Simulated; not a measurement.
All numbers below come from DFT PBE, scalar-relativistic, plane waves, PAW. All cells share a 420 eV cutoff and Γ-centred k meshes spaced about 0.3 Å⁻¹ or finer (0.25 for metals, 2π included). No spin polarisation.

A search over trial structures of CdSnO2 gave this relaxed cell.

```
CELL_PARAMETERS angstrom
-1.96162 1.96162 4.87539
1.96162 -1.96162 4.87539
1.96162 1.96162 -4.87539
ATOMIC_POSITIONS crystal
Cd 0.11423 0.11423 0.00000
Sn 0.39909 0.39909 0.00000
O 0.99150 0.49150 0.50000
O 0.49150 0.99150 0.50000
```

Q: Is this structure dynamically stable?

A: As far as tested, yes. The phonons at Γ show no imaginary mode. After random moves of the atoms it relaxes back. Other q points weren't tested. The optical modes at Γ run from 116 to 478 cm⁻¹ without the long-range field that lifts LO modes in polar insulators. Around Cd lie 4 O at 2.30 Å and 1 Sn at 2.78 Å; Sn is surrounded by 4 O at 2.16 Å and 1 Cd at 2.78 Å; O has 2 Sn at 2.16 Å, 2 Cd at 2.30 Å and 4 O at 2.77 Å.

Wall-clock times, where recorded: PBE cell relaxation (4 atoms), 88 s on one thread; PBE phonon run, 15 min on 3 threads. They ran on Intel Xeon Platinum 8259CL (Skylake/Cascade Lake). Each time covers all that its run computed. The hosts were shared, so the times are rough. The program was a development build.
